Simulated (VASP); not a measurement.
# TaAs: electric field gradients, by spin-orbit coupling

TaAs, I4_1md (no. 109), 4 atoms in the cell.

| Spin-orbit coupling | Vzz of As (V/Å²) | Vzz of Ta (V/Å²) | Time (s) |
|---|---|---|---|
| no | 18.55 | -22.02 | 28 |
| yes | 18.76 | -21.92 | 322 |

Limits: row 1: spin-orbit coupling is left out, which can matter next to heavy atoms.

## Input of the first row

INCAR:
```
SYSTEM = TaAs
GGA = PE ; PREC = Accurate
ENCUT = 350 ; EDIFF = 1E-7
LREAL = .False. ; LASPH = .True.
ALGO = Normal ; NELM = 120
LWAVE = .False. ; LCHARG = .False.
ISMEAR = 0 ; SIGMA = 0.02
KPAR = 4 ; LEFG = .True.
QUAD_EFG = 3170 314
```

KPOINTS:
```
k-points
0
Gamma
  10 10 10
```

POSCAR:
```
TaAs
1.0
   -1.7218133622      1.7218133622      5.8679415361
    1.7218133622     -1.7218133622      5.8679415361
    1.7218133622      1.7218133622     -5.8679415361
Ta As
2 2
Direct
    0.4999673000      0.4999673000      0.0000000000
    0.2499673000      0.7499673000      0.5000000000
    0.0826321200      0.0826321200      0.0000000000
    0.8326321200      0.3326321200      0.5000000000
```

Commands:
```
cat potpaw_PBE.64/Ta_pv/POTCAR potpaw_PBE.64/As/POTCAR > POTCAR
mpirun -np 4 vasp_std > vasp.out
```

Changes of the last row against the first:
```
+ LSORBIT = True
+ MAGMOM = 12*0
+ GGA_COMPAT = False
- mpirun -np 4 vasp_std > vasp.out
+ mpirun -np 4 vasp_ncl > vasp.out
```

VASP 6.6.1 took 28 s on 4 cores (Intel Xeon 6975P-C (Granite Rapids)), a shared host.
